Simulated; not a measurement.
The calculation used DFT PBE, scalar-relativistic, plane waves, PAW. Settings: cutoff 420 eV, Γ-centred meshes spaced at most about 0.3 Å⁻¹, and about 0.25 Å⁻¹ or finer for metals (2π included), Gaussian smearing. No spin polarisation.

Temperature and zero-point effects are left out.

Question: Which of these relaxed structures of Cu5SnO2 is the lowest in energy?
A. Space group P6/mmm (No. 191), hexagonal, a = 4.342 Å, c = 6.166 Å. Around Cu on a site of symmetry 3m lie 1 O at 1.93 Å, 1 Cu at 2.30 Å, 3 Cu at 2.51 Å and 3 Cu at 2.76 Å; around Cu on a site of symmetry 6/mmm lie 12 Cu at 2.76 Å and 2 Sn at 3.08 Å; around Sn lie 6 O at 2.51 Å and 14 Cu at 3.08–3.17 Å; O is surrounded by 2 Cu at 1.93 Å, 3 Sn at 2.51 Å and 3 O at 2.51 Å.
B. Space group I4/mmm (No. 139), tetragonal, a = 3.774 Å, c = 15.291 Å. Cu on a site of symmetry 2mm is surrounded by 2 O at 1.97 Å, 4 Cu at 2.67 Å, 2 Cu at 2.91 Å and 2 Sn at 2.91 Å; Cu on a site of symmetry 4/mmm is surrounded by 4 Sn at 2.67 Å, 2 O at 2.78 Å and 8 Cu at 2.91 Å; Sn has 4 Cu at 2.67 Å and 8 Cu at 2.91 Å; around O lie 4 Cu at 1.97 Å and 1 Cu at 2.78 Å.

Answer: B. The other, A, lies 27 meV/atom higher. Counting Cu or Sn atoms around O (for each partner element, those within 1.25 times its shortest distance or 1.15 times the sum of covalent radii, where it is the nearest in units of that sum or under 1.3; a plus sign parts groups by distance over the sum of covalent radii): B has O 4; A has O 2+3. Both come from invented guesses. The lowest form computed isn't among them: it has space group P-3m1 (No. 164), 14.1 Å³/atom and lies 79 meV/atom below the best shown.

For metals, differences of a few meV/atom aren't resolved. In I4/mmm, P6/mmm an odd number of electrons in the primitive cell allows no gap without spin; a larger cell or a magnetic state could open one. A magnetic state wasn't ruled out in cells without spin, among them I4/mmm, P6/mmm. No Hubbard U is applied to the 3d shell of Cu. Cells relaxed within their symmetry can be saddle points. Some types were kept out of the candidates beforehand, so the set may lack a known form.
